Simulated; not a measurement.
**Polymorphs of Li₄Si**

All numbers below come from an electronic-structure code, DFT PBE, scalar-relativistic, plane waves, PAW. Settings: cutoff 420 eV, Γ-centred meshes spaced at most about 0.3 Å⁻¹, and about 0.25 Å⁻¹ or finer for metals (2π included), Gaussian smearing. No spin polarisation.

The zero of energy is the elements' standard structures at the same level; no fitted shifts are applied.

All energies are static (0 K, no zero-point motion). The comparison covers the computed candidates alone. For metals, differences of a few meV/atom aren't resolved. Kohn–Sham gaps at this level usually fall short of measured ones. The zero gap of Pm-3m may come from the functional, which often closes small gaps.

Invented guesses were relaxed alike, and ends that match in structure were merged. ΔE counts from the first row. Coordination counts Li atoms around Si (those within 1.25 times the shortest such distance or 1.15 times the sum of covalent radii; a plus sign parts nearer from farther groups). The ends were matched against large subsets of the Crystallography Open Database and the Materials Project, so a missing match doesn't prove that a structure is unreported.

```csv
#,reached from,type and space group,atoms,Å³/atom,coordination,ΔE (meV/atom),gap on mesh (eV),in databases
1,Ni4Mo type (I4/m),I4/m (No. 87),5,15.3,Si 12,0,0.00,no match
2,random cell,R-3m (No. 166),5,15.1,Si 8+6,1,0.00,no match
3,"FeB4 type (Pnnm), changed on relaxing",P4/mnc (No. 128),10,15.0,Si 12,88,0.00,no match
4,random cell,R3m (No. 160),5,16.1,Si 10+3,100,0.00,no match
5,random cell,Pmmn (No. 59),10,18.7,Si 6+4,101,0.00,no match
6,random cell,Im-3m (No. 229),5,20.8,Si 8,115,0.34,no match
7,random cell,Pm-3m (No. 221),5,22.6,Si 6,258,0.00,no match
```

The first two are tied within the noise. The first: Space group I4/m (No. 87), tetragonal, a = 5.962 Å, c = 4.292 Å. Around Li lie 2 Li at 2.54 Å, 3 Si at 2.65–2.80 Å, 2 Li at 2.71 Å and 5 Li at 2.97–3.00 Å; Si has 12 Li at 2.65–2.80 Å. Its energy over the elements is −0.22 eV/atom. It lies below the elements, which doesn't yet make it stable against other compounds or structures. An observed structure of this formula, if there is one, may be missing.

Space group I4/m (No. 87). a = 5.962 Å, b = 5.962 Å, c = 4.292 Å, α = 90.00°, β = 90.00°, γ = 90.00°
| atom | site | symmetry | x | y | z |
| --- | --- | --- | --- | --- | --- |
| Li | 8h | m.. | 0.2208 | 0.3853 | 0.0000 |
| Si | 2a | 4/m.. | 0.0000 | 0.0000 | 0.0000 |

The second: Space group R-3m (No. 166), trigonal, a = 4.455 Å, c = 13.156 Å. Around Li on its first site lie 1 Li at 2.44 Å, 3 Si at 2.67 Å, 3 Li at 2.77 Å and 3 Li at 2.93 Å; Li on its second site is surrounded by 1 Li at 2.44 Å, 1 Si at 2.65 Å, 6 Li at 2.73–2.77 Å and 3 Si at 3.10 Å; Si has 8 Li at 2.65–2.67 Å and 6 Li at 3.10 Å. Counting Li atoms around Si, the first has Si 12 and the second has Si 8+6. Cells relaxed within their symmetry can be saddle points.

```cif
data_structure
_symmetry_space_group_name_H-M 'R-3m:H'
_symmetry_Int_Tables_number 166
_cell_length_a 4.4550
_cell_length_b 4.4550
_cell_length_c 13.1558
_cell_angle_alpha 90.000
_cell_angle_beta 90.000
_cell_angle_gamma 120.000
_cell_volume 226.12
loop_
_atom_site_label
_atom_site_type_symbol
_atom_site_symmetry_multiplicity
_atom_site_Wyckoff_symbol
_atom_site_fract_x
_atom_site_fract_y
_atom_site_fract_z
_atom_site_occupancy
Li1 Li 6 c 0.00000 0.00000 0.88675 1
Li2 Li 6 c 0.00000 0.00000 0.70129 1
Si1 Si 3 b 0.66667 0.33333 0.83333 1
```
